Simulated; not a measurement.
Level of theory: DFT PBE, scalar-relativistic, plane waves, PAW. All cells share a 420 eV cutoff and Γ-centred k meshes spaced about 0.3 Å⁻¹ or finer (0.25 for metals, 2π included). No spin polarisation.

Temperature and zero-point effects are left out.

Compare these two cells of Si₃B₄, each relaxed at this level.

1.

```cif
data_structure
_symmetry_space_group_name_H-M 'C2/m'
_symmetry_Int_Tables_number 12
_cell_length_a 8.6035
_cell_length_b 3.1998
_cell_length_c 5.5868
_cell_angle_alpha 90.000
_cell_angle_beta 102.802
_cell_angle_gamma 90.000
_cell_volume 149.98
loop_
_atom_site_label
_atom_site_type_symbol
_atom_site_symmetry_multiplicity
_atom_site_Wyckoff_symbol
_atom_site_fract_x
_atom_site_fract_y
_atom_site_fract_z
_atom_site_occupancy
Si1 Si 4 i 0.82849 0.00000 0.91077 1
Si2 Si 2 d 0.00000 0.50000 0.50000 1
B1 B 4 i 0.56543 0.00000 0.89458 1
B2 B 4 i 0.72261 0.50000 0.45040 1
```

2.

```cif
data_structure
_symmetry_space_group_name_H-M 'P6_3/m'
_symmetry_Int_Tables_number 176
_cell_length_a 7.8186
_cell_length_b 7.8186
_cell_length_c 3.4108
_cell_angle_alpha 90.000
_cell_angle_beta 90.000
_cell_angle_gamma 120.000
_cell_volume 180.57
loop_
_atom_site_label
_atom_site_type_symbol
_atom_site_symmetry_multiplicity
_atom_site_Wyckoff_symbol
_atom_site_fract_x
_atom_site_fract_y
_atom_site_fract_z
_atom_site_occupancy
Si1 Si 6 h 0.65319 0.61733 0.75000 1
B1 B 6 h 0.57171 0.69266 0.25000 1
B2 B 2 c 0.33333 0.66667 0.25000 1
```

Question: Which would you expect to be lower, and how large is the difference?

Answer: Cell 2 is lower, by 113 meV/atom. Cell 1 has space group C2/m (No. 12), 10.7 Å³/atom and no gap on its mesh; cell 2 has space group P6_3/m (No. 176), 12.9 Å³/atom and no gap. Counting B atoms around Si (those within 1.25 times the shortest such distance or 1.15 times the sum of covalent radii, 1.27 where that leaves under three; a plus sign parts nearer from farther groups; a slash parts the counts of unlike sites), cell 1 has Si 3+1/4+4 and cell 2 has Si 5. Cell 1 holds Si–Si chains (shortest 2.44 Å) and B–B chains (shortest 1.72 Å); cell 2 holds B–B units of three or more atoms (shortest 1.77 Å). The lower one is the more open, so pressure narrows the difference. Even the lower one lies +0.31 eV/atom against the reference forms of the elements (uncorrected), so neither is stable at this level. In cell 1, Si on a site of symmetry m is surrounded by 3 B at 1.97–2.03 Å, 1 B at 2.24 Å and 2 Si at 2.44 Å; Si on a site of symmetry 2/m has 2 B at 2.15 Å, 2 B at 2.34 Å and 4 B at 2.56 Å; around B on its first site lie 1 B at 1.80 Å and 4 Si at 2.03–2.24 Å; 1 more site not described. In cell 2, Si is surrounded by 3 B at 1.97–2.01 Å and 2 B at 2.17–2.27 Å; B on a site of symmetry m is surrounded by 1 B at 1.77 Å, 3 Si at 1.97–2.01 Å and 1 Si at 2.17 Å; around B on a site of symmetry -6 lie 3 B at 1.77 Å and 3 Si at 2.27 Å. Both come from trial cells of a structure search.

With atoms moved at random, cell 2 came back. Cell 1 had no clear such test and can be a saddle point.

Wall times, where recorded: PBE cell relaxation (2 runs, 7 to 14 atoms), 87 to 99 s each on one thread; PBE phonon run, 6.9 min on 3 threads. They ran on Intel Xeon Platinum 8488C (Sapphire Rapids). Launch command of the longest: `dft run input.yaml --threads 3 --pin off --max-ram 7680MiB --backend cpu --events-out ev --progress --plain --runs-dir out`. Each time covers all that its run computed. The hosts were shared, so the times are rough. The program was a development build.
